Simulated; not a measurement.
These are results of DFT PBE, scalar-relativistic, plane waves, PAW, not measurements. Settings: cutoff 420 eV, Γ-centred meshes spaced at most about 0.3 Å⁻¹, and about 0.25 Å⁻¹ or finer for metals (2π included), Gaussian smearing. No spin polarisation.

Each guess is relaxed in cell and atoms at zero pressure, on a coarse mesh first where it starts far from rest and then on a converged one. The steps can't lower the symmetry of the start, but it can rise. Energies are static (0 K, no zero-point motion).

Two unrelaxed guesses for ScTa₂:

A.

```yaml
crystal:
  lattice:
    - [0.00000, 3.26005, 3.26005]
    - [3.26005, 0.00000, 3.26005]
    - [3.26005, 3.26005, 0.00000]
  atoms:
    - { symbol: Sc, position: [0.00000, 0.00000, 0.00000] }
    - { symbol: Ta, position: [0.75000, 0.75000, 0.75000] }
    - { symbol: Ta, position: [0.25000, 0.25000, 0.25000] }
```

B.

```yaml
crystal:
  lattice:
    - [4.74653, 0.00000, 0.00000]
    - [-2.37326, 4.11061, 0.00000]
    - [0.00000, 0.00000, 5.91706]
  atoms:
    - { symbol: Sc, position: [0.33333, 0.66667, 0.25000] }
    - { symbol: Sc, position: [0.66667, 0.33333, 0.75000] }
    - { symbol: Ta, position: [0.00000, 0.00000, 0.00000] }
    - { symbol: Ta, position: [0.66667, 0.33333, 0.25000] }
    - { symbol: Ta, position: [0.33333, 0.66667, 0.75000] }
    - { symbol: Ta, position: [0.00000, 0.00000, 0.50000] }
```

Question: Do they relax into the same structure? If not, which is lower?

Answer: No. B ends lower, by 1.14 eV/atom. A: Fm-3m at 23.1 Å³/atom → Fm-3m (fluorite type) at 22.2 Å³/atom; B: P6_3/mmc at 19.2 Å³/atom → P6_3/mmc (Ni2In type) at 19.4 Å³/atom. Counting all near atoms (those within 1.25 times the shortest distance at each site; a plus sign parts nearer from farther groups; a slash parts the counts of unlike sites), the end of A has Sc 8, Ta 4+6 and the end of B has Sc 11, Ta 11/14. End of A. Conventional cell: a = 6.430 Å. Around Sc lie 8 Ta at 2.78 Å; Ta has 4 Sc at 2.78 Å and 6 Ta at 3.22 Å. End of B. Conventional cell: a = 4.838 Å, c = 5.737 Å. Sc has 5 Ta at 2.79–2.87 Å and 6 Ta at 3.14 Å; around Ta on a site of symmetry -3m lie 2 Ta at 2.87 Å, 6 Sc at 3.14 Å and 6 Ta at 3.14 Å; Ta on a site of symmetry -6m2 is surrounded by 5 Sc at 2.79–2.87 Å and 6 Ta at 3.14 Å.

Ends held by symmetry can be saddle points. Neither end is the lowest form computed: that has space group P6/mmm (No. 191) and lies 146 meV/atom below the better end. Even the lowest of the cells shown lies +0.32 eV/atom against the elements. These runs have no spin–orbit coupling, which can matter for Ta. Some types were kept out of the candidates beforehand, so the set may lack a known form.
